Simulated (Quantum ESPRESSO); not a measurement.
Runs of Quantum ESPRESSO 7.5 on PtS. Symmetry: P-6m2, No. 187, hexagonal system. The conventional cell has a = 3.529 Å, b = 3.529 Å, c = 3.444 Å, α = 90.00°, β = 90.00°, γ = 120.00°. Pt (site symmetry -6m2) has 6 S at 2.67 Å as nearest neighbours. S (site symmetry -6m2) is surrounded by 6 Pt at 2.67 Å. The cell comes from a database or a generator and needn't be the stable form of this composition.

```csv
level,form of the LDA correlation,gap on the mesh (eV),pressure (GPa),moment (μB)
revPBE+U,-,none,-9.5,0.00
RPBE+U,-,none,-8.8,0.00
PBEsol+U,-,none,-16.8,0.00
PBE+U,-,none,(b),0.00
PW91+U,-,none,(a),0.00
LDA+U,PW92,none,-18.9,0.00
```

Alike in all rows: task single point; potentials or basis PseudoDojo 0.4.1 SR LDA standard; spin collinear, ferromagnetic start; Pt d U = 6 eV; cell as given; k mesh 6 × 6 × 6; cutoff (eV) 1034; smearing gaussian 0.05 eV.

Problem. Estimate the missing entries.

Solution. (a) -11.1; (b) -11.3.

Caveats: the potentials were made for another functional, which shifts forces and pressure (some runs).

A k mesh can miss the band edges, and the runs leave out spin-orbit coupling on Pt.

A gap of «none» marks a metal or a gap under the smearing width.

Wall-clock times with 2 atoms in the input: LDA+U single point, 21 s; PBE+U single point, 24 s; revPBE+U single point, 24 s; RPBE+U single point, 24 s; PW91+U single point, 27 s; PBEsol+U single point, 28 s. They ran on 2 MPI ranks of Arm Neoverse V2. The times give a sense of scale, and aren't a controlled comparison. The hosts were shared, so the times are rough.
